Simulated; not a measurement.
A relaxed cell of Sm2I is given with its symmetry left out. The cell was found from a structure generator's guess, not taken from experiment.

Level of theory: DFT PBE, scalar-relativistic, plane waves, PAW, and for the lanthanide a 4f-in-core norm-conserving potential. Cutoff 690 eV, Γ-centred mesh, Gaussian smearing, no spin polarisation.

```
Sm I
1.0
     1.84884    1.06743    8.51136
    -1.84884    1.06743    8.51136
     0.00000   -2.13486    8.51136
Sm I
2 1
Direct
  0.06838 0.06838 0.06838
  0.93162 0.93162 0.93162
  0.50000 0.50000 0.50000
```

Energies over the elements count from the elements' standard structures at the same level, with no fitted energy shifts.

Task: Find its symmetry and describe it.

Result: R-3m (No. 166). Conventional cell: a = 3.698 Å, c = 25.534 Å. Sm is surrounded by 3 I at 3.29 Å and 7 Sm at 3.49–3.70 Å; I is surrounded by 6 Sm at 3.29 Å and 6 I at 3.70 Å.

Task: How far does it lie from the elements in energy?

Result: −0.30 eV/atom.

Task: Is it a metal?

Result: Yes, bands cross the Fermi level on the 12×12×12 mesh.

The last run used a 12×12×12 mesh for its 3-atom cell and Gaussian smearing of 0.10 eV. Spin–orbit coupling, which can matter for I, is left out. An odd number of valence electrons (the lanthanide is held trivalent, its 4f shell in the core) allows no gap without spin; another valence of the lanthanide, a larger cell or a magnetic state could open one. The cell is a metal run without spin; a magnetic state may lie lower. The reference form of I is held partly by dispersion forces, which this level lacks. A structure relaxed within its symmetry needn't be a true minimum. Another cell of Sm2I relaxed alike, in P-3m1, lies 254 meV/atom lower, so this cell isn't the stable form at this level.

The lanthanide is trivalent by construction, without f bands, f moments or other valences. The reference runs of the other elements, and any phases without the lanthanide, used 420 eV, which shifts energies against them by under 10 meV/atom. The lanthanide's reference is the lowest of its hcp, dhcp and fcc cells.

Wall time of the runs with 3 atoms in the input, where recorded: PBE single point, 21 s; PBE cell relaxation (3 runs), 4.8 to 8.5 min each. They ran on one thread of Intel Xeon at 2.5 GHz (Skylake/Cascade Lake). Launch command: `dft run input.yaml --threads 1 --pin off --max-ram 2560MiB --backend cpu --events-out ev --progress --plain --runs-dir out`. The times give a sense of scale, and aren't a controlled comparison. The hosts were shared with other jobs. The program was a development build.
